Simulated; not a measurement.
# Energy ranking of Hf3Br structures

Level of theory: DFT PBE, scalar-relativistic, plane waves, PAW. All cells share a 420 eV cutoff and Γ-centred k meshes spaced at most about 0.3 Å⁻¹ (about 0.25 or finer for metals, 2π included). No spin polarisation.

Energies over the elements count from the elements' standard structures at the same level, with no fitted energy shifts. The references include crystalline Br.

Temperature and zero-point effects are left out. Only the structures computed here compete, so a lower one can exist. These runs have no spin–orbit coupling, which can matter for Hf. In P-6m2, P4/mmm at 25.2 Å³/atom, P4/mmm at 22.7 Å³/atom, Pm-3m, Fm-3m and others an odd number of electrons in the primitive cell allows no gap without spin; a larger cell or a magnetic state could open one. A magnetic state wasn't ruled out in cells without spin, among them P-6m2, P4/mmm at 25.2 Å³/atom, P4/mmm at 22.7 Å³/atom, Pm-3m, Fm-3m and others. The reference form of Br is held partly by dispersion forces, which this level lacks.

Invented guesses were relaxed alike, and ends that match in structure were merged. ΔE counts from the first row. Coordination counts Hf atoms around Br (those within 1.25 times the shortest such distance or 1.15 times the sum of covalent radii; a plus sign parts nearer from farther groups). The ends were matched against large subsets of the Crystallography Open Database and the Materials Project, so a missing match doesn't prove that a structure is unreported.

| # | reached from | type and space group | atoms | Å³/atom | coordination | ΔE (meV/atom) | gap on mesh (eV) | in databases |
| --- | --- | --- | --- | --- | --- | --- | --- | --- |
| 1 | Co3Ir type (P-6m2) | P-6m2 (No. 187) | 4 | 21.9 | Br 6 | 0 | 0.00 | no match |
| 2 | random cell | P4/mmm (No. 123) | 4 | 25.2 | Br 2 | 30 | 0.00 | no match |
| 3 | Tm3Mg type (P4/mmm) | P4/mmm (No. 123) | 4 | 22.7 | Br 8 | 113 | 0.00 | no match |
| 4 | A15 type (Pm-3n) | Pm-3n (No. 223) | 8 | 21.6 | Br 12 | 469 | 0.00 | no match |
| 5 | ScIn3 type (Pm-3m) | Pm-3m (No. 221) | 4 | 22.0 | Br 12 | 563 | 0.00 | no match |
| 6 | anti-BiF3 (D0_3) type (Fm-3m) | BiF3 (D0_3), Fm-3m (No. 225) | 4 | 22.1 | Br 8+6 | 691 | 0.00 | no match |
| 7 | random cell | Im-3m (No. 229) | 4 | 24.0 | Br 6 | 847 | 0.00 | no match |
| 8 | Li3N type (P6/mmm) | Li3N, P6/mmm (No. 191) | 4 | 26.7 | Br 2+6 | 1248 | 0.00 | no match |

The lowest: Space group P-6m2 (No. 187), hexagonal, a = 3.287 Å, c = 9.368 Å. Hf on a site of symmetry -6m2 is surrounded by 6 Hf at 3.10 Å and 6 Hf at 3.29 Å; Hf on a site of symmetry 3m is surrounded by 3 Br at 2.93 Å, 3 Hf at 3.10 Å and 6 Hf at 3.29 Å; around Br lie 6 Hf at 2.93 Å and 6 Br at 3.29 Å. Its energy over the elements is −0.15 eV/atom. Whether it is stable depends on the other phases of the system, which aren't compared here. An observed structure of this formula, if there is one, may be missing.

```yaml
crystal:
  lattice:
    - [3.28656, 0.00000, 0.00000]
    - [-1.64328, 2.84624, 0.00000]
    - [0.00000, 0.00000, 9.36763]
  atoms:
    - { symbol: Hf, position: [0.00000, 0.00000, 0.00000] }
    - { symbol: Hf, position: [0.66667, 0.33333, 0.73881] }
    - { symbol: Hf, position: [0.66667, 0.33333, 0.26119] }
    - { symbol: Br, position: [0.00000, 0.00000, 0.50000] }
```

The second: Space group P4/mmm (No. 123), tetragonal, a = 3.286 Å, c = 9.334 Å. Hf on a site of symmetry 4mm has 1 Br at 2.64 Å, 4 Hf at 3.09 Å and 4 Hf at 3.29 Å; Hf on a site of symmetry 4/mmm has 8 Hf at 3.09 Å and 4 Hf at 3.29 Å; Br has 2 Hf at 2.64 Å and 4 Br at 3.29 Å. Counting Hf atoms around Br, the first has Br 6 and the second has Br 2. Cells relaxed within their symmetry can be saddle points. Some candidate types were left out of the draw beforehand, so a known form may be missing.
